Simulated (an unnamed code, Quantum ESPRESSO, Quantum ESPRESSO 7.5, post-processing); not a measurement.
# The work function of Be(0001), 4 layers, one monolayer of B on fcc sites, level by level

Aim: the work function of each face of Be(0001), 4 layers, one monolayer of B on fcc sites, and how it moves with functional, pseudopotentials and boundary condition.

Method: plane-wave DFT, PBE, GBRV ultrasoft pseudopotentials (geometry and cross-check by the unnamed code with PAW datasets; geometry under PBE), in Quantum ESPRESSO 7.5.

This is a report of a sequence of runs, with most program output left out.

### 1. Starting point

The cell holds 5 atoms: 4 Be and 1 B. Its edges and angles: a = 2.290 Å, b = 2.290 Å, c = 24.383 Å, α = 90.0°, β = 90.0°, γ = 60.0°. It derives from Be. Vacuum lies along c.

### 2. Geometry from the unnamed code

The geometry comes first, from a plane-wave PAW code, so that the later runs on this slab share one structure.

Contents of input.yaml:

```yaml
crystal:
  lattice:
    - [2.29, 0.0, 0.0]
    - [1.145, 1.9831981747, 0.0]
    - [0.0, 0.0, 24.382645]
  atoms:
    - { symbol: Be, position: [0.6666666667, 0.6666666667, 0.3404060552] }
    - { symbol: Be, position: [0.0, 0.0, 0.4139917962] }
    - { symbol: Be, position: [0.6666666667, 0.6666666667, 0.4875775372] }
    - { symbol: Be, position: [0.0, 0.0, 0.5611632782] }
    - { symbol: B, position: [0.3333333333, 0.3333333333, 0.6112587816] }
kpoints:
  mp_grid: { grid: [12, 12, 1] }
hamiltonian:
  xc: pbe
scf:
  occupations: { method: fermi_dirac, width: 0.1 }
  convergence: { dr2_threshold: 1.0e-08 }
efield:
  axis: 3
  dipole_correction: true
  ramp_position: 0.97
  ramp_width: 0.04
relax:
  f_tol: 0.01
  constraints: [{ sites: [0, 1] }]
output:
  write_potential: true
  write_density: true
  volumetric_format: npy
```

Launch:

```console
$ dft run input.yaml --threads 2 --pin off --max-ram 4096MiB --backend cpu --events-out ev --progress --plain --runs-dir out
```

Wall time 7.2 s (2 threads of Arm Neoverse V2, shared host); peak memory 0.32 GiB.

Step by step:

```tsv
step	energy less that of the first step (eV)	largest force component (eV/Å)
1	0.0000	3.3615
2	-0.3432	1.7794
3	-0.5230	0.3198
4	-0.5333	0.0437
5	-0.5331	0.0256
6	-0.5335	0.0016
```

Relaxation step 5 was tried and not accepted.

Forces are held to the 6 operations that the run works with; a distortion that breaks them can't arise in this run.

The atoms that moved most (Å):

```tsv
atom	dx	dy	dz	length
B5	0.000	0.000	0.438	0.438
Be4	0.000	0.000	0.061	0.061
Be3	0.000	0.000	-0.011	0.011
```

Final coordinates:

```xyz
5
Lattice="2.2900 0.0000 0.0000 1.1450 1.9832 0.0000 0.0000 0.0000 24.3826" Properties=species:S:1:pos:R:3
Be    2.2900    1.3221    8.3000
Be    0.0000    0.0000   10.0942
Be    2.2900    1.3221   11.8771
Be    0.0000    0.0000   13.7434
B     1.1450    0.6611   15.3421
```

The relaxation lowers the energy by 107 meV an atom. Held were the atoms numbered 1 and 2; the forces quoted are those on the free ones.

This step gave:

* free energy: -524.3823 eV
* energy at zero smearing: -524.3629 eV
* smearing term TS: 0.03872 eV
* Fermi energy: -0.3694 eV
* symmetry operations: 6
* work function of the upper face: 5.180 eV
* work function of the lower face: 5.136 eV
* dipole along the normal: -0.001123 e·Å

### 3. Self-consistent run

A dipole correction (tefield, dipfield, eamp = 0) lets each face keep its own vacuum level; its ramp sits in the vacuum at emaxpos, and symmetry is switched off.

Level of this step: plane-wave DFT, PBE, GBRV ultrasoft pseudopotentials (Quantum ESPRESSO 7.5).

Contents of scf.in:

```
&control
  prefix = 'scf'
  outdir = './out'
  pseudo_dir = './pseudo'
  calculation = 'scf'
  tprnfor = .true.
  tefield = .true.
  dipfield = .true.
/
&system
  ibrav = 0
  nat = 5
  ntyp = 2
  ecutwfc = 40
  ecutrho = 200
  occupations = 'smearing'
  smearing = 'mv'
  degauss = 0.02
  edir = 3
  emaxpos = 0.97
  eopreg = 0.04
  eamp = 0.0
/
&electrons
  conv_thr = 1e-07
  mixing_beta = 0.4
  electron_maxstep = 120
  mixing_mode = 'local-TF'
/
ATOMIC_SPECIES
  Be  9.0122  be_pbe_v1.4.uspp.F.UPF
  B   10.8100  b_pbe_v1.4.uspp.F.UPF
CELL_PARAMETERS angstrom
  2.29000000001942 0.00000000000000 0.00000000000000
  1.14500000000971 1.98319817468318 0.00000000000000
  0.00000000000000 0.00000000000000 24.38264500000000
ATOMIC_POSITIONS crystal
  Be  0.666666666667 0.666666666667 0.340406055200
  Be  -0.000000000000 -0.000000000000 0.413991796200
  Be  0.666666666667 0.666666666667 0.487114245076
  Be  -0.000000000000 -0.000000000000 0.563654370069
  B   0.333333333333 0.333333333333 0.629223553537
K_POINTS automatic
  12 12 1 0 0 0
```

Launch:

```console
$ OMP_NUM_THREADS=1 mpirun -n 2 pw.x -nk 2 -in scf.in > scf.out
```

Read from the output:

```
free energy             : -1621.6190 eV
Fermi energy            : -0.204 eV
dipole along the normal : -8.12e-4 e·Å
```

The run needed 19 iterations to bring the estimated error under 1e-07 Ry; the largest force on any atom, held or free, is 0.06 eV/Å.

### 4. Electrostatic potential

plot_num = 11 writes the bare and Hartree potential. It leaves out exchange and correlation, which fade slowly, so it flattens close to the surface.

Contents of pot.in:

```
&inputpp
  prefix = 'scf'
  outdir = './out'
  filplot = 'pot.dat'
  plot_num = 11
/
```

Launch:

```console
$ OMP_NUM_THREADS=1 mpirun -n 2 pp.x -in pot.in > pot.out
```

Numbers from this step:

| Quantity | Value |
| --- | --- |
| work function of the upper face | 5.177 eV |
| slope of the potential above | 6.44e-6 eV/Å |
| upper vacuum line continued to the top atoms, over the Fermi level | 5.177 eV |
| work function of the lower face | 5.144 eV |
| slope of the potential below | -5.98e-5 eV/Å |
| lower vacuum line continued to the bottom atoms, over the Fermi level | 5.144 eV |

The potential energy, planar mean oscillates, so the rows of the table below give means over windows of 1.81 Å about each position, cut where the curve ends. Its maxima inside the range that stand out by 2 % of the span (Å: eV): 9.1: -1.23, 10.9: -1.50, 12.8: -1.15, 14.6: -2.98. Its minima: 8.2: -7.19, 10.0: -7.56, 11.9: -7.86, 13.7: -8.11, 15.4: -15.8.

Electrostatic potential energy of an electron, with the sawtooth; zero at the Fermi level. The potential energy, planar mean by z; means over each step:

```tsv
z (Å)	potential energy, planar mean (eV)
0.91	5.14
2.71	5.14
4.52	5.14
6.33	4.59
8.14	-4.08
9.95	-4.93
11.76	-5.14
13.57	-5.34
15.38	-7.57
17.20	4.62
19.00	5.17
20.81	5.18
22.62	5.18
```

Electrostatic potential energy in the ca plane at fractional y = 0.667, with atoms of Be within 0.2 Å of it. With pseudopotentials it is smooth inside the atoms' cores, unlike the true potential.

Ten even steps from '0' (-18 eV) to '9' (5 eV), each cell a mean:
```
99862015766675101576567766799999999999999999
99840203777773020477777777899999999999999999
99830502777773150377778878899999999999999999
99850004777774000577677777899999999999999999
99863136765676313676567655789999999999999999
99987667743467666764246523689999999999999999
99987777642467767764235412689999999999999999
99976567753467546764346534689999999999999999
```
Columns run along c (16.0 Å, from fractional 0.27 to 0.92 of the cell; values clipped at the 3rd and 97th percentile), rows up along a (2.3 Å). Atoms in or near the plane, at fractional coordinates: Be at (0.34, 0.67), Be at (0.49, 0.67).

The vacuum is flat to 0.1 meV/Å, so its level is well defined. Inside the slab the curve depends on the local part of the pseudopotentials; only the vacuum level has a meaning of its own.

### 5. Density by pp.x

The density shows how far the electrons spill into the vacuum.

Contents of rho.in:

```
&inputpp
  prefix = 'scf'
  outdir = './out'
  filplot = 'rho.dat'
  plot_num = 0
/
```

Launch:

```console
$ OMP_NUM_THREADS=1 mpirun -n 2 pp.x -in rho.in > rho.out
```

This step gave:

| Property | Result |
| --- | --- |
| electrons by integration | 19.00 e |

The valence density, planar mean oscillates, so the rows of the table below give means over windows of 1.75 Å about each position, cut where the curve ends. Its maxima inside the range that stand out by 2 % of the span (Å: e/Å³): 8.4: 1.33, 10.0: 1.33, 11.9: 1.37, 13.8: 1.37, 15.0: 0.424. Its minima: 9.3: 0.245, 11.1: 0.252, 13.0: 0.234, 14.2: 0.309.

Mean over planes. Valence density, planar mean against z; means over each step:

```tsv
z (Å)	valence density, planar mean (e/Å³)
4.38	1.1e-4
6.12	0.0114
7.88	0.428
9.62	0.496
11.38	0.495
13.12	0.478
14.88	0.383
16.62	0.0993
18.38	7.5e-4
20.12	3.3e-6
```

Valence density in the ca plane at fractional y = 0.667, with atoms of Be within 0.2 Å of it. It is the smooth field of the valence electrons, not physical close to the nuclei.

Ten steps, logarithmic in the rise over the least value, from '0' (0 e/Å³) to '9' (18 e/Å³), each cell a mean:
```
00012421112211232111211222110000000000000000
00014851122212585211111121110000000000000000
00115961122212696211111111100000000000000000
00013631112212363111111222110000000000000000
00011211111111121111112222110000000000000000
00011221111111121111122222210000000000000000
00011111111111111111122222210000000000000000
00011111111111111111122222210000000000000000
```
Columns run along c (16.0 Å, from fractional 0.27 to 0.92 of the cell), rows up along a (2.3 Å). Atoms in or near the plane, at fractional coordinates: Be at (0.34, 0.67), Be at (0.49, 0.67).

The density integrates to 19.000 electrons, as the 19 of the input ask.

### 6. Projections on atomic orbitals

projwfc.x splits the states by atom and orbital; the spilling says how much the atomic basis misses.

Contents of pdos.in:

```
&projwfc
  prefix = 'scf'
  outdir = './out'
  filpdos = 'pdos'
  Emin = -8.204
  Emax = 3.796
  DeltaE = 0.1
  ngauss = 0
  degauss = 0.01
/
```

Launch:

```console
$ OMP_NUM_THREADS=1 mpirun -n 2 projwfc.x -in pdos.in > pdos.out
```

Read from the output:

```
spilling of the projection : 0.0031
```

Projected DOS an atom over height of the atomic layer and energy from the Fermi level. Columns are the atomic layers from the bottom up.

Ten even steps from '_' (0.048 states/eV) to '@' (0.578 states/eV), each cell a mean:
```
..____..==
..__....--
--....::%%
--..::::**
==----::%%
%%==--..==
**--::__::
@@----..++
==..::..--
==--==--%%
--++**--++
--::::::++
::--::::**
..::--::==
--****++##
..::::..::
__....__..
--++++====
__::::..::
......--==
__::::....
..::::____
```
Columns: height of the atomic layer (Å) from 8.3 to 15.3 (not evenly spaced); rows upwards: energy from the Fermi level (eV) from -8 to 1.5.

The atomic orbitals miss 0.3 % of the occupied states; for empty states the projections can miss much more.

### 7. Ground state: open boundaries by the effective screening medium

The effective screening medium with bc1 puts vacuum on both sides and removes the images along the normal. The slab must sit about z = 0, symmetry is kept, and the .esm1 file holds the planar potential.

Contents of esm.in:

```
&control
  prefix = 'esm'
  outdir = './out'
  pseudo_dir = './pseudo'
  calculation = 'scf'
  tprnfor = .true.
/
&system
  ibrav = 0
  nat = 5
  ntyp = 2
  ecutwfc = 40
  ecutrho = 200
  occupations = 'smearing'
  smearing = 'mv'
  degauss = 0.02
  assume_isolated = 'esm'
  esm_bc = 'bc1'
/
&electrons
  conv_thr = 1e-07
  mixing_beta = 0.4
  electron_maxstep = 120
  mixing_mode = 'local-TF'
/
ATOMIC_SPECIES
  Be  9.0122  be_pbe_v1.4.uspp.F.UPF
  B   10.8100  b_pbe_v1.4.uspp.F.UPF
CELL_PARAMETERS angstrom
  2.29000000001942 0.00000000000000 0.00000000000000
  1.14500000000971 1.98319817468318 0.00000000000000
  0.00000000000000 0.00000000000000 24.38264500000000
ATOMIC_POSITIONS crystal
  Be  0.666666666667 0.666666666667 -0.144408749168
  Be  -0.000000000000 -0.000000000000 -0.070823008168
  Be  0.666666666667 0.666666666667 0.002299440707
  Be  -0.000000000000 -0.000000000000 0.078839565701
  B   0.333333333333 0.333333333333 0.144408749168
K_POINTS automatic
  12 12 1 0 0 0
```

Launch:

```console
$ OMP_NUM_THREADS=1 mpirun -n 2 pw.x -nk 2 -in esm.in > esm.out
```

Read from the output:

| Property | Result |
| --- | --- |
| free energy | -1621.6185 eV |
| Fermi energy | -5.169 eV |
| vacuum line at the lower end of the cell, over the Fermi level | 5.148 eV |
| vacuum line at the upper end of the cell, over the Fermi level | 5.190 eV |

The potential energy, planar mean oscillates, so the rows of the table below give means over windows of 1.81 Å about each position, cut where the curve ends. Its maxima inside the range that stand out by 2 % of the span (Å: eV): -2.6: -1.19, -0.8: -1.52, 1.0: -1.12, 2.7: -2.93. Its minima: -3.5: -7.20, -1.7: -7.56, 0.0: -7.84, 1.9: -8.09, 3.5: -15.8.

Electrostatic potential energy of an electron; zero at the Fermi level. Potential energy, planar mean against z; means over each step:

z (Å), potential energy, planar mean (eV) and a bar from the least value:
```
   -11.29        5.1 ##############################
    -9.47        5.1 ##############################
    -7.66        5.1 ##############################
    -5.85        4.9 #############################
    -4.04       -2.6 #############
    -2.23       -4.9 ########
    -0.42       -5.2 #######
     1.39       -5.1 ########
     3.20       -8.5 
     5.01        3.5 ##########################
     6.82        5.2 ##############################
     8.63        5.2 ##############################
    10.44        5.2 ##############################
```

The vacuum levels are read from the outermost 0.7 Å of the cell on either side.

The run needed 22 iterations to bring the estimated error under 1e-07 Ry; the largest force on any atom, held or free, is 0.06 eV/Å.

The upper level is 5.190 eV against 5.177 eV from the periodic run.

### 8. SCF with pw.x: PBEsol, GBRV ultrasoft

Next, another level on the same atoms.

Level of this step: plane-wave DFT, PBEsol, GBRV ultrasoft pseudopotentials (Quantum ESPRESSO 7.5).

gbrv-pbesol.in, as its differences from the input of step 7:

```diff
@@ -1,3 +1,3 @@
 &control
-  prefix = 'esm'
+  prefix = 'gbrv-pbesol'
   outdir = './out'
@@ -26,4 +26,4 @@
 ATOMIC_SPECIES
-  Be  9.0122  be_pbe_v1.4.uspp.F.UPF
-  B   10.8100  b_pbe_v1.4.uspp.F.UPF
+  Be  9.0122  be_pbesol_v1.4.uspp.F.UPF
+  B   10.8100  b_pbesol_v1.4.uspp.F.UPF
 CELL_PARAMETERS angstrom
```

Launch:

```console
$ OMP_NUM_THREADS=1 mpirun -n 2 pw.x -nk 2 -in gbrv-pbesol.in > gbrv-pbesol.out
```

Numbers from this step:

```
free energy                                                    : -1613.0273 eV
Fermi energy                                                   : -5.208 eV
vacuum line at the lower end of the cell, over the Fermi level : 5.195 eV
vacuum line at the upper end of the cell, over the Fermi level : 5.221 eV
```

Electrostatic potential energy of an electron; zero at the Fermi level. The potential energy, planar mean by z:

```tsv
z (Å)	potential energy, planar mean (eV)
-12.0	5.20
-11.5	5.20
-11.0	5.20
-10.5	5.20
-10.0	5.20
-9.5	5.20
-9.0	5.20
-8.5	5.20
-8.0	5.20
-7.5	5.19
-7.0	5.19
-6.5	5.18
-6.0	5.14
-5.5	4.96
-5.0	4.29
-4.5	1.97
-4.0	-4.62
-3.5	-7.66
-3.0	-4.34
-2.5	-1.56
-2.0	-7.44
-1.5	-7.71
-1.0	-2.05
-0.5	-4.21
0.0	-8.27
0.5	-5.82
1.0	-1.12
1.5	-6.43
2.0	-8.46
2.5	-4.39
3.0	-5.95
3.5	-16.0
4.0	-5.77
4.5	2.43
5.0	4.60
5.5	5.09
6.0	5.19
6.5	5.22
7.0	5.22
7.5	5.22
8.0	5.22
8.5	5.22
9.0	5.22
9.5	5.22
10.0	5.22
10.5	5.22
11.0	5.22
11.5	5.22
12.0	5.22
```

The upper face goes from 5.190 eV (PBE, GBRV) to 5.221 eV, a change of +0.031 eV.

### 9. Self-consistent run: LDA, PseudoDojo norm-conserving

Level of this step: plane-wave DFT, LDA, PseudoDojo norm-conserving pseudopotentials (Quantum ESPRESSO 7.5).

dojo-lda.in, as its differences from the input of step 8:

```diff
@@ -1,3 +1,3 @@
 &control
-  prefix = 'gbrv-pbesol'
+  prefix = 'dojo-lda'
   outdir = './out'
@@ -11,4 +11,4 @@
   ntyp = 2
-  ecutwfc = 40
-  ecutrho = 200
+  ecutwfc = 76
+  ecutrho = 304
   occupations = 'smearing'
@@ -26,4 +26,4 @@
 ATOMIC_SPECIES
-  Be  9.0122  be_pbesol_v1.4.uspp.F.UPF
-  B   10.8100  b_pbesol_v1.4.uspp.F.UPF
+  Be  9.0122  Be.dojo-sr-lda-0.4.1-standard.upf
+  B   10.8100  B.dojo-sr-lda-0.4.1-standard.upf
 CELL_PARAMETERS angstrom
```

Launch:

```console
$ OMP_NUM_THREADS=1 mpirun -n 2 pw.x -nk 2 -in dojo-lda.in > dojo-lda.out
```

This step gave:

```
free energy                                                    : -1582.8822 eV
Fermi energy                                                   : -5.339 eV
vacuum line at the lower end of the cell, over the Fermi level : 5.324 eV
vacuum line at the upper end of the cell, over the Fermi level : 5.355 eV
```

Electrostatic potential energy of an electron; zero at the Fermi level. Potential energy, planar mean against z:

```tsv
z (Å)	potential energy, planar mean (eV)
-12.0	5.32
-11.5	5.32
-11.0	5.32
-10.5	5.32
-10.0	5.32
-9.5	5.32
-9.0	5.32
-8.5	5.32
-8.0	5.32
-7.5	5.32
-7.0	5.32
-6.5	5.31
-6.0	5.26
-5.5	5.08
-5.0	4.40
-4.5	2.09
-4.0	-4.50
-3.5	-12.7
-3.0	-4.08
-2.5	-1.43
-2.0	-9.43
-1.5	-10.5
-1.0	-1.94
-0.5	-4.02
0.0	-13.3
0.5	-5.97
1.0	-1.03
1.5	-6.72
2.0	-13.4
2.5	-4.18
3.0	-5.62
3.5	-15.3
4.0	-5.41
4.5	2.54
5.0	4.71
5.5	5.22
6.0	5.33
6.5	5.35
7.0	5.35
7.5	5.35
8.0	5.35
8.5	5.35
9.0	5.35
9.5	5.35
10.0	5.35
10.5	5.35
11.0	5.35
11.5	5.35
12.0	5.35
```

The upper face goes from 5.190 eV (PBE, GBRV) to 5.355 eV, a change of +0.165 eV.

### 10. Ground state: LDA, GBRV ultrasoft

Level of this step: plane-wave DFT, LDA, GBRV ultrasoft pseudopotentials (Quantum ESPRESSO 7.5).

gbrv-lda.in, as its differences from the input of step 9:

```diff
@@ -1,3 +1,3 @@
 &control
-  prefix = 'dojo-lda'
+  prefix = 'gbrv-lda'
   outdir = './out'
@@ -11,4 +11,4 @@
   ntyp = 2
-  ecutwfc = 76
-  ecutrho = 304
+  ecutwfc = 40
+  ecutrho = 200
   occupations = 'smearing'
@@ -26,4 +26,4 @@
 ATOMIC_SPECIES
-  Be  9.0122  Be.dojo-sr-lda-0.4.1-standard.upf
-  B   10.8100  B.dojo-sr-lda-0.4.1-standard.upf
+  Be  9.0122  be_lda_v1.4.uspp.F.UPF
+  B   10.8100  b_lda_v1.4.uspp.F.UPF
 CELL_PARAMETERS angstrom
```

Launch:

```console
$ OMP_NUM_THREADS=1 mpirun -n 2 pw.x -nk 2 -in gbrv-lda.in > gbrv-lda.out
```

Read from the output:

- free energy: -1607.4591 eV
- Fermi energy: -5.345 eV
- vacuum line at the lower end of the cell, over the Fermi level: 5.322 eV
- vacuum line at the upper end of the cell, over the Fermi level: 5.368 eV

Electrostatic potential energy of an electron; zero at the Fermi level. The potential energy, planar mean by z:

```tsv
z (Å)	potential energy, planar mean (eV)
-12.0	5.32
-11.5	5.32
-11.0	5.32
-10.5	5.32
-10.0	5.32
-9.5	5.32
-9.0	5.32
-8.5	5.32
-8.0	5.32
-7.5	5.32
-7.0	5.32
-6.5	5.31
-6.0	5.26
-5.5	5.08
-5.0	4.39
-4.5	2.08
-4.0	-4.44
-3.5	-7.93
-3.0	-4.12
-2.5	-1.40
-2.0	-7.46
-1.5	-7.79
-1.0	-1.90
-0.5	-4.01
0.0	-8.55
0.5	-5.66
1.0	-0.999
1.5	-6.29
2.0	-8.74
2.5	-4.19
3.0	-5.79
3.5	-16.2
4.0	-5.64
4.5	2.53
5.0	4.72
5.5	5.23
6.0	5.34
6.5	5.36
7.0	5.37
7.5	5.37
8.0	5.37
8.5	5.37
9.0	5.37
9.5	5.37
10.0	5.37
10.5	5.37
11.0	5.37
11.5	5.37
12.0	5.37
```

The upper face goes from 5.190 eV (PBE, GBRV) to 5.368 eV, a change of +0.177 eV.

### 11. All levels side by side

(Continued in part 2 of 2.)

[Logs are printed without paths, hosts, clocks, repeated set-up lines and the standing remarks that a program may print on its own settings, such as how far it seeks lower states.]

[Hosts, paths, dates, database ids (printed as entryN), source tags and the programs' standing remarks are cut or masked in the printed files.]

[Maps of the electrostatic potential energy from the unnamed code leave out the sawtooth potential of an applied field or a dipole correction, so their vacuum need not be flat; planar profiles and work functions include it.]
